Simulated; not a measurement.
Theory: DFT PBE, scalar-relativistic, plane waves, PAW. All cells share a 420 eV cutoff and Γ-centred k meshes spaced at most about 0.3 Å⁻¹ (about 0.25 or finer for metals, 2π included). No spin polarisation.

Each guess is relaxed in cell and atoms at zero pressure, on a coarse mesh first where it starts far from rest and then on a converged one. The steps can't lower the symmetry of the start, but it can rise. Energies are static (0 K, no zero-point motion).

Two unrelaxed guesses for Mg₂ZnS₃:

A.

Space group Pmm2 (No. 25). a = 3.568 Å, b = 4.513 Å, c = 7.850 Å, α = 90.00°, β = 90.00°, γ = 90.00°
| atom | site | symmetry | x | y | z |
| --- | --- | --- | --- | --- | --- |
| Mg | 1a | mm2 | 0.0000 | 0.0000 | 0.0079 |
| Mg | 1b | mm2 | 0.0000 | 0.5000 | 0.4968 |
| Zn | 1c | mm2 | 0.5000 | 0.0000 | 0.3288 |
| S | 1d | mm2 | 0.5000 | 0.5000 | 0.8373 |
| S | 1d | mm2 | 0.5000 | 0.5000 | 0.1819 |
| S | 1c | mm2 | 0.5000 | 0.0000 | 0.6473 |

B.

Space group P-4m2 (No. 115). a = 3.638 Å, b = 3.638 Å, c = 8.080 Å, α = 90.00°, β = 90.00°, γ = 90.00°
```tsv
atom	site	symmetry	x	y	z
Mg	2g	2mm.	0.5000	0.0000	0.7399
Zn	1b	-4m2	0.5000	0.5000	0.0000
S	2g	2mm.	0.5000	0.0000	0.3835
S	1a	-4m2	0.0000	0.0000	0.0000
```

**Question.** Where do they end, and which end is lower?

**Answer.** B ends lower, by 90 meV/atom. A: Pmm2 at 21.1 Å³/atom → Pmm2 at 19.9 Å³/atom; B: P-4m2 at 17.8 Å³/atom → P-4m2 at 24.1 Å³/atom. Counting S atoms around Mg and Zn (those within 1.25 times the shortest such distance or 1.15 times the sum of covalent radii, 1.27 where that leaves under three; a plus sign parts nearer from farther groups; a slash parts the counts of unlike sites), the end of A has Mg 6/4+4, Zn 3 and the end of B has Mg 5, Zn 4. End of A. Conventional cell: a = 3.443 Å, b = 3.527 Å, c = 9.856 Å. Mg on its first site is surrounded by 4 S at 2.72 Å and 4 S at 3.19 Å; around Zn lie 3 S at 2.26 Å; S on its first site has 6 Mg at 2.72 Å, 1 S at 3.17 Å and 6 S at 3.44–3.53 Å; 3 more sites not described. End of B. Conventional cell: a = 3.513 Å, c = 11.733 Å. Mg has 5 S at 2.51–2.59 Å; Zn has 4 S at 2.48 Å; around S on a site of symmetry 2mm lie 5 Mg at 2.51–2.59 Å; 1 more site not described.

Ends held by symmetry can be saddle points. Neither end is the lowest form computed: that has Mg and Zn ordered on wurtzite sites, space group Cmc2_1 (No. 36) and lies 281 meV/atom below the better end. No dispersion correction is applied, so the spacing and binding between layers, chains or molecules are poorly described (P-4m2), and this can change margins and order among such cells. Some candidate types were left out of the draw beforehand, so a known form may be missing.
